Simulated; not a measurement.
All numbers below come from DFT PBE, scalar-relativistic, plane waves, PAW. Settings: cutoff 420 eV, Γ-centred meshes spaced at most about 0.3 Å⁻¹, and about 0.25 Å⁻¹ or finer for metals (2π included), Gaussian smearing. No spin polarisation.

These are static total energies at zero pressure.

Compare these two cells of In₃BiN₂, each relaxed at this level.

A.

```cif
data_structure
_symmetry_space_group_name_H-M 'Amm2'
_symmetry_Int_Tables_number 38
_cell_length_a 3.4779
_cell_length_b 6.5079
_cell_length_c 10.7559
_cell_angle_alpha 90.000
_cell_angle_beta 90.000
_cell_angle_gamma 90.000
_cell_volume 243.45
loop_
_atom_site_label
_atom_site_type_symbol
_atom_site_symmetry_multiplicity
_atom_site_Wyckoff_symbol
_atom_site_fract_x
_atom_site_fract_y
_atom_site_fract_z
_atom_site_occupancy
In1 In 2 b 0.50000 0.50000 0.73201 1
In2 In 4 d 0.00000 0.25557 0.97507 1
Bi1 Bi 2 b 0.50000 0.50000 0.26542 1
N1 N 2 a 0.00000 0.50000 0.61257 1
N2 N 2 b 0.50000 0.50000 0.93985 1
```

B.

```cif
data_structure
_symmetry_space_group_name_H-M 'R-3m:H'
_symmetry_Int_Tables_number 166
_cell_length_a 6.4722
_cell_length_b 6.4722
_cell_length_c 27.0216
_cell_angle_alpha 90.000
_cell_angle_beta 90.000
_cell_angle_gamma 120.000
_cell_volume 980.26
loop_
_atom_site_label
_atom_site_type_symbol
_atom_site_symmetry_multiplicity
_atom_site_Wyckoff_symbol
_atom_site_fract_x
_atom_site_fract_y
_atom_site_fract_z
_atom_site_occupancy
In1 In 9 e 0.50000 0.00000 0.00000 1
Bi1 Bi 3 a 0.00000 0.00000 0.00000 1
N1 N 6 c 0.33333 0.66667 0.18707 1
```

Question: Which form is favoured at zero pressure, and by what margin per atom?

Answer: B is lower, by 129 meV/atom. A has space group Amm2 (No. 38), 20.3 Å³/atom and no gap on its mesh; B has space group R-3m (No. 166), 54.5 Å³/atom and no gap. Counting N atoms around Bi and In (those within 1.25 times the shortest such distance or 1.15 times the sum of covalent radii; a plus sign parts nearer from farther groups; the shortest distance is added where it is long for a bond), A has In 3, Bi 9 from 3.5 Å and B has In 2+2 from 4.4 Å, Bi 6+6 from 5.4 Å. B holds N–N pairs as short as in free N₂ molecules (shortest 1.10 Å); in A the shortest N–N distance is 3.48 Å. Even the lower one lies +0.25 eV/atom against the reference forms of the elements (uncorrected), so neither is stable at this level. In A, In on a site of symmetry mm2 is surrounded by 3 N at 2.16–2.24 Å and 2 Bi at 3.27 Å; around Bi lie 6 In at 3.27–3.30 Å, 2 Bi at 3.48 Å, 1 N at 3.50 Å and 2 N at 3.76 Å; N on its first site has 4 In at 2.16–2.23 Å; 2 more sites not described. In B, In has 4 In at 3.24 Å and 2 Bi at 3.24 Å; around Bi lie 6 In at 3.24 Å; around N lies 1 N at 1.10 Å. Both come from invented guesses. The lowest form computed isn't among them: it has space group P1 (No. 1), 54.0 Å³/atom and lies 15 meV/atom below the best shown.

No dispersion correction is applied, so the spacing and binding between layers, chains or molecules are poorly described (R-3m), and this can change margins and order among such cells. These runs have no spin–orbit coupling, which can matter for Bi. Cells relaxed within their symmetry can be saddle points. Some types were kept out of the candidates beforehand, so the set may lack a known form.
